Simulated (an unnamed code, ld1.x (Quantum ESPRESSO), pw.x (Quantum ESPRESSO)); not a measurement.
**From atom to crystal: ultrasoft potential for P (Z = 15)**

phosphorus (P), ultrasoft, made with ld1.x (Quantum ESPRESSO) 7.5 (PBE, scalar-relativistic). Core [Ne], reference 3s2 3p3. Waves: 3s (bound): rcut 1.50, rcutus 1.65 bohr; 3s channel at -0.3 Ry: rcut 1.50, rcutus 1.65 bohr; 3p (bound): rcut 1.65, rcutus 2.15 bohr; 3p channel at 0.2 Ry: rcut 1.65, rcutus 2.15 bohr. Local part: all-electron potential smoothed inside 1.40 bohr (lloc = -1). Core correction: Bessel-smoothed model core, default radius (core density twice the valence density). Augmentation charge: PSQ, inside the norm-conserving radii.

Atomic tests: cutoffs needed: 12 Ry and 18 Ry (the cutoffs (Ry, on a coarse ladder) from which the occupation-weighted sum of valence levels, in a spherical-Bessel basis at the reference potential, stays within 10 and 1 mRy of its value at 400 Ry); ghost test: no extra level below or beside the all-electron valence levels (s, p, d, f tested) (spherical-Bessel basis up to 400 Ry, 20 bohr box); largest excitation error: +31 meV (all-electron minus pseudo) for 3s2 3p0, out of 7 test configurations.

Crystal test: fcc P in pw.x 7.5, no spin, 14³ k-points, Fermi–Dirac smearing 0.01 Ry, cutoffs 40/320 Ry. The reference is all-electron LAPW (unnamed code) with the same functional, mesh and smearing; V0 and B0 come from Birch–Murnaghan fits to the pressures at five volumes. Errors are pseudo minus all-electron; Δ is the rms difference of the E(V) curves that follow from these fits, minima aligned, over ±6 % about the mean V0. Mesh and smearing are coarse, so the numbers serve the comparison and aren't converged zero-temperature values; the lattice is a test structure that the element need not adopt.

```csv
V (Å³/atom),P all-electron (GPa),P pseudo (GPa)
14.029,3.66,8.86
14.398,1.11,5.86
14.767,-1.13,3.20
15.136,-3.12,0.83
15.505,-4.89,-1.28
```

All-electron: a0 = 3.878 Å (V0 = 14.58 Å³/atom), B0 = 88.9 GPa.

Pseudopotential: mean pressure error (GPa): +4.37; a0 (Å): 3.939; a0 error (%): +1.58; B0 error (%): -0.3; Δ (meV/atom): 13.6. This is a poor potential for the solid.

Q: At the middle volume, how do free energy and pressure move when the wave cutoff is lowered (ecutrho held at 320 Ry)?

A:

```csv
cutoff (Ry),shift of F (meV/atom),shift of P (GPa)
18,+15.9,-0.07
24,+7.5,-0.14
32,+0.8,-0.05
```

The run at the middle volume (104 k-points, 6 iterations) took about 4.4 s on one core of a shared host (Neoverse-V2, 96 threads, 742 GiB, load 68).
